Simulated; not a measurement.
The calculation used DFT PBE, scalar-relativistic, plane waves, PAW. All cells share a 420 eV cutoff and Γ-centred k meshes spaced at most about 0.3 Å⁻¹ (about 0.25 or finer for metals, 2π included). Spin is collinear in cells that carry moments; the others ran without spin or lost their moments.

All energies are static (0 K, no zero-point motion).

Compare these two cells of TiTeAs3, each relaxed at this level.

A. (parallel moments up to 0.5 μB)

```
Ti Te As
1.0
     4.95812    0.00000    0.00000
    -2.47906    4.29386    0.00000
     0.00000    0.00000    5.39111
Ti Te As
1 1 3
Direct
  0.00000 0.00000 0.00000
  0.66667 0.33333 0.50000
  0.33333 0.66667 0.78466
  0.33333 0.66667 0.21534
  0.00000 0.00000 0.50000
```

B. (no moments)

```
Ti Te As
1.0
     4.60665    0.00000    0.00000
    -2.30333    3.98948    0.00000
     0.00000    0.00000    6.05237
Ti Te As
1 1 3
Direct
  0.00000 0.00000 0.50000
  0.33333 0.66667 0.00000
  0.66667 0.33333 0.71290
  0.66667 0.33333 0.28710
  0.33333 0.66667 0.50000
```

Question: Which arrangement of the elements on these sites is preferred, and by what margin?

Answer: B is lower, by 28 meV/atom. The two share one framework of sites and differ in which element sits where. A has space group P-6m2 (No. 187), 23.0 Å³/atom and no gap on its mesh; B has space group P-6m2 (No. 187), 22.2 Å³/atom and no gap. Counting As atoms around Te and Ti (those within 1.25 times the shortest such distance or 1.15 times the sum of covalent radii, 1.27 where that leaves under three; a plus sign parts nearer from farther groups), A has Ti 2+6, Te 3+6 and B has Ti 3+6, Te 8. A and B both hold As–As pairs. Their magnetic states differ too. The denser one is the lower, and pressure would at first widen the difference. Even the lower one lies +0.22 eV/atom against the reference forms of the elements (uncorrected), so neither is stable at this level. In A, Ti is surrounded by 2 As at 2.70 Å and 6 As at 3.09 Å; Te is surrounded by 3 As at 2.86 Å and 6 As at 3.25 Å; As on a site of symmetry 3m has 1 As at 2.32 Å, 1 As at 3.07 Å, 3 Ti at 3.09 Å, 3 As at 3.25 Å and 3 Te at 3.25 Å; 1 more site not described. In B, Ti has 3 As at 2.66 Å and 6 As at 2.96 Å; Te has 8 As at 3.03–3.18 Å; around As on a site of symmetry 3m lie 1 As at 2.58 Å, 3 As at 2.96 Å, 3 Ti at 2.96 Å and 3 Te at 3.18 Å; 1 more site not described. Both come from invented guesses. The lowest form computed isn't among them: it has space group Pmmm (No. 47), 23.0 Å³/atom and lies 251 meV/atom below the best shown.

For metals, differences of a few meV/atom aren't resolved. Spin–orbit coupling, which can matter for Te, is left out. Another magnetic order may lie lower.
